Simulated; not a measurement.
**Ca2SiN2 polymorphs, one row open**

These are results of DFT PBE, scalar-relativistic, plane waves, PAW, not measurements. Settings: cutoff 420 eV, Γ-centred meshes spaced at most about 0.3 Å⁻¹, and about 0.25 Å⁻¹ or finer for metals (2π included), Gaussian smearing. No spin polarisation.

Temperature and zero-point effects are left out. Rows are sorted by volume; energies count from the lowest form computed. Coordination counts N atoms around Ca and Si (those within 1.25 times the shortest such distance or 1.15 times the sum of covalent radii, 1.27 where that leaves under three; a plus sign parts nearer from farther groups; the shortest distance is added where it exceeds 1.18 times the sum of covalent radii). The table shows 5 of 6 forms computed.

```
row    form    source  atoms             coordination  V (Å³/atom)  gap on mesh (eV)  ΔE (meV/atom)
  1    R-3m  invented      5               Ca 3, Si 6         14.2                 0              0
  2   P-3m1  invented      5    Ca 5, Si 6 from 2.7 Å         15.9                 0            398
  3  I4/mmm  invented      5    Ca 4, Si 8 from 3.2 Å         18.0                 0            809
  4  P4/mmm  invented      5               Ca 4, Si 2         23.4                 0              ?
  5  P6/mmm  invented      5  Ca 6+6 from 3.8 Å, Si 2         27.5                 0            837
```

The cell of row 4:

```
Ca Si N
1.0
     4.78073    0.00000    0.00000
     0.00000    4.78073    0.00000
     0.00000    0.00000    5.12570
Ca Si N
2 1 2
Direct
  0.00000 0.50000 0.00000
  0.50000 0.00000 0.00000
  0.50000 0.50000 0.50000
  0.50000 0.50000 0.86469
  0.50000 0.50000 0.13531
```

**Question.** How far above the lowest form does the open row lie?

**Answer.** 0.40 eV/atom, which puts it level, within the accuracy, with row 2 and below row 3. Counting N atoms around Ca and Si, row 4 has Ca 4, Si 2 and the lowest form (row 1) has Ca 3, Si 6. Row 4 holds N–N pairs (shortest 1.39 Å); in the lowest form (row 1) the shortest N–N distance is 2.67 Å.

An observed structure of this formula, if there is one, may be missing.

The k mesh leaves some 4 meV/atom of noise in the energy of each metallic cell. A magnetic state wasn't ruled out in cells without spin, among them R-3m, P-3m1, P4/mmm, I4/mmm, P6/mmm. Cells relaxed within their symmetry can be saddle points. Some types were kept out of the candidates beforehand, so the set may lack a known form.
